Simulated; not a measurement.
# PbI2: the cost of one run

Program: an electronic-structure code. Level of theory: DFT PBE, scalar-relativistic, plane waves, PAW. These are calculated values, not measurements.

## Step 1: The starting structure

Symmetry: P-4m2, No. 115, tetragonal system. Conventional cell: a = 5.148 Å, b = 5.148 Å, c = 7.280 Å, α = 90.00°, β = 90.00°, γ = 90.00°. Pb (site symmetry -4m2) has 4 I at 3.15 Å as nearest neighbours. Around I (site symmetry 2mm) lie 2 Pb at 3.15 Å.

Structure file:

```xyz
3
Lattice="5.1480 0.0000 0.0000 0.0000 5.1480 0.0000 0.0000 0.0000 7.2804" Properties=species:S:1:pos:R:3 pbc="T T T"
Pb    0.0000    0.0000    0.0000
I     2.5740    0.0000    1.8201
I     0.0000    2.5740    5.4603
```

The cell is invented: ordered vacancies on the cation sites of zinc blende (P-4m2, No. 115). Its size is a rough estimate.

## Step 2: The guess as it stands, on a coarse mesh

Contents of input.yaml:

```yaml
crystal:
  lattice:
    - [5.14801094, 0.0, 0.0]
    - [0.0, 5.14801094, 0.0]
    - [0.0, 0.0, 7.28038689]
  atoms:
    - { symbol: Pb, position: [0.0, 0.0, 0.0] }
    - { symbol: I, position: [0.5, 0.0, 0.25] }
    - { symbol: I, position: [0.0, 0.5, 0.75] }
basis:
  ecutwfc: 420
kpoints:
  mp_grid: { grid: [4, 4, 4] }
hamiltonian:
  xc: pbe
scf:
  occupations: { method: gaussian, width: 0.1 }
  lower_state_search: "off"
output:
  forces: true
  stress: true
  eigenvalues: true
```

The run is started by

```bash
$ dft run input.yaml --threads 1 --pin off --max-ram 2048MiB --backend cpu --events-out ev --progress --plain --runs-dir out
```

Q: Estimate wall time and peak memory on 1 thread of AMD EPYC 9R45 (Zen 5), shared host.

About 2.6 s, with a peak of 0.49 GiB.
